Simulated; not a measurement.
Structure optimisation: strontium, omega (AlB2-type)

Theory: DFT, PBE, plane waves (420 eV) with PAW, scalar-relativistic.

k-point mesh 6×6×8, Fermi-Dirac smearing 0.1 eV, no spin polarisation. Cell and atoms relax.

Starting structure:

```
CELL_PARAMETERS angstrom
6.82751 0.00000 0.00000
-3.41376 5.91280 0.00000
0.00000 0.00000 4.18527
ATOMIC_POSITIONS crystal
Sr 0.00000 0.00000 0.00000
Sr 0.33333 0.66667 0.50000
Sr 0.66667 0.33333 0.50000
```

Problem. What cell does the relaxation end in?

Solution. P6/mmm with a = 6.852 Å, c = 4.092 Å (c/a = 0.597); 55.46 Å³ per atom against 56.32 at the start (-1.5 %).

Problem. How much energy does the relaxation gain?

Solution. 2.0 meV per atom.

Path of the relaxation (the plane waves are chosen anew near the end, which can shift the energy a little):

```
step  E − E(final) (meV/atom)  V (Å³/atom)  P (GPa)  max force (eV/Å)
   0                     2.01       56.319    -0.13             0.000
   1                     0.86       56.066    -0.09             0.000
   2                    -0.01       55.459     0.01             0.000
   3                     0.00       55.459     0.01             0.000
```

The PBE relaxation behind this (3 atoms in its input) needed 35 s of wall time on one thread (processor not recorded). The program was a development build.
